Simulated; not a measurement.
Method: DFT PBE, scalar-relativistic, plane waves, PAW. Several structures of NbSnSe4 were relaxed, and the powder pattern of one of them was computed from 10° to 70° in 2θ (λ = 1.5406 Å; lines under 1 % are left out).

Cu Kα1 powder pattern (kinematic, no thermal factors).
| 2θ (°) | relative intensity |
| --- | --- |
| 12.25 | 100 |
| 24.65 | 3 |
| 28.07 | 19 |
| 28.76 | 19 |
| 30.73 | 31 |
| 33.79 | 83 |
| 37.70 | 5 |
| 42.27 | 64 |
| 47.36 | 9 |
| 49.68 | 36 |
| 50.54 | 9 |
| 51.37 | 15 |
| 52.89 | 6 |
| 56.22 | 1 |
| 58.03 | 2 |
| 58.42 | 2 |
| 58.80 | 5 |
| 59.56 | 5 |
| 61.43 | 14 |
| 64.49 | 3 |
| 65.09 | 2 |
| 67.23 | 16 |

Question: Which structure gives it?
A.

Space group I222 (No. 23). a = 6.578 Å, b = 6.745 Å, c = 11.171 Å, α = 90.00°, β = 90.00°, γ = 90.00°
```csv
atom,site,symmetry,x,y,z
Nb,2d,222,0.0000,0.5000,0.0000
Sn,2a,222,0.0000,0.0000,0.0000
Se,8k,1,0.7060,0.7748,0.6206
```

B.

Space group P-3m1 (No. 164). a = 3.695 Å, b = 3.695 Å, c = 13.641 Å, α = 90.00°, β = 90.00°, γ = 120.00°
```csv
atom,site,symmetry,x,y,z
Nb,1a,-3m.,0.0000,0.0000,0.0000
Sn,1b,-3m.,0.0000,0.0000,0.5000
Se,2d,3m.,0.6667,0.3333,0.3789
Se,2d,3m.,0.6667,0.3333,0.8843
```

C.

Space group P3m1 (No. 156). a = 3.667 Å, b = 3.667 Å, c = 14.437 Å, α = 90.00°, β = 90.00°, γ = 120.00°
```
atom  site  symmetry       x       y       z
  Nb    1b       3m. 0.3333  0.6667  0.0029
  Sn    1a       3m. 0.0000  0.0000  0.4971
  Se    1c       3m. 0.6667  0.3333  0.6121
  Se    1b       3m. 0.3333  0.6667  0.3820
  Se    1a       3m. 0.0000  0.0000  0.8907
  Se    1a       3m. 0.0000  0.0000  0.1152
```

D.

Space group Imma (No. 74). a = 7.177 Å, b = 8.035 Å, c = 11.298 Å, α = 90.00°, β = 90.00°, γ = 90.00°
```csv
atom,site,symmetry,x,y,z
Nb,4c,.2/m.,0.7500,0.2500,0.2500
Sn,4a,2/m..,0.0000,0.5000,0.0000
Se,8i,.m.,0.2710,0.7500,0.9790
Se,8h,m..,0.5000,0.9888,0.7478
```

Answer: C. Its strongest line, at 2θ = 12.25°, has d = λ/(2 sin θ) = 7.218 Å and is the (0 0 2) reflection of the conventional P3m1 cell with a = 3.667 Å, c = 14.437 Å. The others have their strongest lines at 15.6° (A); 30.8° (B); 33.5° (D).

The cells needn't be stable.
